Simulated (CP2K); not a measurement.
The system is CuO.

```
Cu O
1.0
     3.28802    0.00000    0.00000
    -1.64401    2.84751    0.00000
     0.00000    0.00000    5.38502
Cu O
2 2
Direct
  0.66667 0.33333 0.00000
  0.33333 0.66667 0.50000
  0.66667 0.33333 0.62520
  0.33333 0.66667 0.12520
```

Measurements of this composition are mostly on another form, of space group No. 15.

Base run:

| Item | Value |
| --- | --- |
| Program | CP2K 2026.2 |
| Functional | RPBE |
| Potentials or basis | POTENTIAL_UZH Cu GTH-PBE-q11, O GTH-PBE-q6; TZVP-MOLOPT-PBE-GTH basis |
| Density cutoff | 11565 eV |
| k mesh | 9 × 9 × 5 |
| Occupations | fermi-dirac, width 0.05 eV |
| Spin | no spin polarisation |

Its results: band gap on the k mesh none (metal or under the smearing width); pressure -4.0 GPa; largest force 0.083 eV/Å.

Q: After a change of settings the same cell gave: band gap on the k mesh none (metal or under the smearing width); pressure -13.0 GPa; largest force 0.113 eV/Å. Which change was it?
A. functional from RPBE to LDA
B. functional from RPBE to TASK
C. functional from RPBE to PBE

A: B.

Caveats: the potentials were made for another functional, which shifts forces and pressure; the basis of atomic orbitals isn't converged, which shifts pressures, moduli and gaps; the run has no spin polarisation; semilocal functionals often make such compounds metallic where correlation or magnetic order opens a gap, which also shifts bond lengths.

Cost: 7 timed runs behind this (inputs of 4 atoms) took 62 s to 3.2 min of wall time each (median 74 s), on 2 MPI ranks of Arm Neoverse V2. Of these: LDA band structure, 62 s; RPBE band structure, 74 s; PBE band structure, 74 s; TASK band structure, 3.2 min. Launch command: `OMP_NUM_THREADS=1 mpirun -n 2 cp2k.psmp -i cuo_bands.inp -o cuo_bands.out`. The times give a sense of scale, and aren't a controlled comparison. The hosts were shared with other jobs.
